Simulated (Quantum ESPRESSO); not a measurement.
Input of a Quantum ESPRESSO 7.5 run:

The input pw.in:

```
&CONTROL
  calculation = 'scf'
  prefix = 'pwscf'
  outdir = './tmp'
  pseudo_dir = './pseudo'
  tprnfor = .true.
  tstress = .true.
  disk_io = 'low'
/
&SYSTEM
  ibrav = 0
  nat = 2
  ntyp = 2
  ecutwfc = 75
  nbnd = 15
  input_dft = 'pz'
  occupations = 'smearing'
  smearing = 'fd'
  degauss = 0.00367493
/
&ELECTRONS
  conv_thr = 4d-10
  electron_maxstep = 120
  mixing_beta = 0.5
/
ATOMIC_SPECIES
Al    26.9815 Al_ONCV_PBE-1.2.upf
Cl    35.4500 Cl_ONCV_PBE-1.2.upf
CELL_PARAMETERS angstrom
   0.0000000000    2.8486347600    2.8486347600
   2.8486347600    0.0000000000    2.8486347600
   2.8486347600    2.8486347600    0.0000000000
ATOMIC_POSITIONS angstrom
Al     2.8486347600    2.8486347600    2.8486347600
Cl     0.0000000000    0.0000000000    0.0000000000
K_POINTS automatic
8 8 8 0 0 0
```

bands.in

```
&CONTROL
  calculation = 'bands'
  prefix = 'pwscf'
  outdir = './tmp'
  pseudo_dir = './pseudo'
  disk_io = 'low'
  verbosity = 'high'
/
&SYSTEM
  ibrav = 0
  nat = 2
  ntyp = 2
  ecutwfc = 75
  nbnd = 15
  input_dft = 'pz'
  occupations = 'smearing'
  smearing = 'fd'
  degauss = 0.00367493
/
&ELECTRONS
  conv_thr = 1d-08
  electron_maxstep = 120
  mixing_beta = 0.5
  diago_full_acc = .true.
/
ATOMIC_SPECIES
Al    26.9815 Al_ONCV_PBE-1.2.upf
Cl    35.4500 Cl_ONCV_PBE-1.2.upf
CELL_PARAMETERS angstrom
   0.0000000000    2.8486347600    2.8486347600
   2.8486347600    0.0000000000    2.8486347600
   2.8486347600    2.8486347600    0.0000000000
ATOMIC_POSITIONS angstrom
Al     2.8486347600    2.8486347600    2.8486347600
Cl     0.0000000000    0.0000000000    0.0000000000
K_POINTS crystal
60
 0.0000000000  0.0000000000  0.0000000000 1
 0.0625000000  0.0000000000  0.0625000000 1
 0.1250000000  0.0000000000  0.1250000000 1
 0.1875000000  0.0000000000  0.1875000000 1
 0.2500000000  0.0000000000  0.2500000000 1
 0.3125000000  0.0000000000  0.3125000000 1
 0.3750000000  0.0000000000  0.3750000000 1
 0.4375000000  0.0000000000  0.4375000000 1
 0.5000000000  0.0000000000  0.5000000000 1
 0.5000000000  0.0625000000  0.5625000000 1
 0.5000000000  0.1250000000  0.6250000000 1
 0.5000000000  0.1875000000  0.6875000000 1
 0.5000000000  0.2500000000  0.7500000000 1
 0.4375000000  0.3125000000  0.7500000000 1
 0.3750000000  0.3750000000  0.7500000000 1
 0.3375000000  0.3375000000  0.6750000000 1
 0.3000000000  0.3000000000  0.6000000000 1
 0.2625000000  0.2625000000  0.5250000000 1
 0.2250000000  0.2250000000  0.4500000000 1
 0.1875000000  0.1875000000  0.3750000000 1
 0.1500000000  0.1500000000  0.3000000000 1
 0.1125000000  0.1125000000  0.2250000000 1
 0.0750000000  0.0750000000  0.1500000000 1
 0.0375000000  0.0375000000  0.0750000000 1
 0.0000000000  0.0000000000  0.0000000000 1
 0.0625000000  0.0625000000  0.0625000000 1
 0.1250000000  0.1250000000  0.1250000000 1
 0.1875000000  0.1875000000  0.1875000000 1
 0.2500000000  0.2500000000  0.2500000000 1
 0.3125000000  0.3125000000  0.3125000000 1
 0.3750000000  0.3750000000  0.3750000000 1
 0.4375000000  0.4375000000  0.4375000000 1
 0.5000000000  0.5000000000  0.5000000000 1
 0.5250000000  0.4500000000  0.5250000000 1
 0.5500000000  0.4000000000  0.5500000000 1
 0.5750000000  0.3500000000  0.5750000000 1
 0.6000000000  0.3000000000  0.6000000000 1
 0.6250000000  0.2500000000  0.6250000000 1
 0.5833333333  0.2500000000  0.6666666667 1
 0.5416666667  0.2500000000  0.7083333333 1
 0.5000000000  0.2500000000  0.7500000000 1
 0.5000000000  0.2857142857  0.7142857143 1
 0.5000000000  0.3214285714  0.6785714286 1
 0.5000000000  0.3571428571  0.6428571429 1
 0.5000000000  0.3928571429  0.6071428571 1
 0.5000000000  0.4285714286  0.5714285714 1
 0.5000000000  0.4642857143  0.5357142857 1
 0.5000000000  0.5000000000  0.5000000000 1
 0.4821428571  0.4821428571  0.5357142857 1
 0.4642857143  0.4642857143  0.5714285714 1
 0.4464285714  0.4464285714  0.6071428571 1
 0.4285714286  0.4285714286  0.6428571429 1
 0.4107142857  0.4107142857  0.6785714286 1
 0.3928571429  0.3928571429  0.7142857143 1
 0.3750000000  0.3750000000  0.7500000000 1
 0.6250000000  0.2500000000  0.6250000000 1
 0.5937500000  0.1875000000  0.5937500000 1
 0.5625000000  0.1250000000  0.5625000000 1
 0.5312500000  0.0625000000  0.5312500000 1
 0.5000000000  0.0000000000  0.5000000000 1
```

Potentials or basis: SG15 PBE 1.2.

The run is started by

```bash
$ OMP_NUM_THREADS=1 pw.x -in pw.in > pw.out
$ OMP_NUM_THREADS=1 pw.x -in bands.in > bands.out
```

Q: What does it give for the pressure?

A: 2.4 GPa.

Q: Estimate the band gap along the path.

A: 0.09 eV, direct.

Levels at the corners of the path, in eV from the valence-band top:
| point | band 6 | band 7 | band 8 | band 9 | band 10 | band 11 | band 12 | band 13 |
| --- | --- | --- | --- | --- | --- | --- | --- | --- |
| Γ | -4.73 | -4.73 | -4.73 | -4.25 | 5.26 | 5.26 | 5.26 | 5.29 |
| X | -6.96 | -5.59 | -5.59 | -3.56 | 2.36 | 3.95 | 4.98 | 4.98 |
| W | -6.36 | -6.36 | -6.30 | -1.73 | 2.20 | 3.28 | 3.28 | 7.28 |
| K | -6.69 | -6.64 | -5.37 | -2.21 | 2.26 | 3.61 | 3.66 | 5.23 |
| Γ | -4.73 | -4.73 | -4.73 | -4.25 | 5.26 | 5.26 | 5.26 | 5.29 |
| L | -7.87 | -4.91 | -4.91 | -0.18 | 0.39 | 2.24 | 2.24 | 7.06 |
| U | -6.69 | -6.64 | -5.37 | -2.21 | 2.26 | 3.61 | 3.66 | 5.23 |
| W | -6.36 | -6.36 | -6.30 | -1.73 | 2.20 | 3.28 | 3.28 | 7.28 |
| L | -7.87 | -4.91 | -4.91 | -0.18 | 0.39 | 2.24 | 2.24 | 7.06 |
| K | -6.69 | -6.64 | -5.37 | -2.21 | 2.26 | 3.61 | 3.66 | 5.23 |
| U | -6.69 | -6.64 | -5.37 | -2.21 | 2.26 | 3.61 | 3.66 | 5.23 |
| X | -6.96 | -5.59 | -5.59 | -3.56 | 2.36 | 3.95 | 4.98 | 4.98 |

Caveat: the potentials were made for another functional, which shifts forces and pressure; this potential file gives levels or pressures that part from those of other sets.

Timing: the LDA band structure behind this (2 atoms in its input) took 53 s of wall time on one thread of Arm Neoverse V2. The host was shared, so the time is rough.
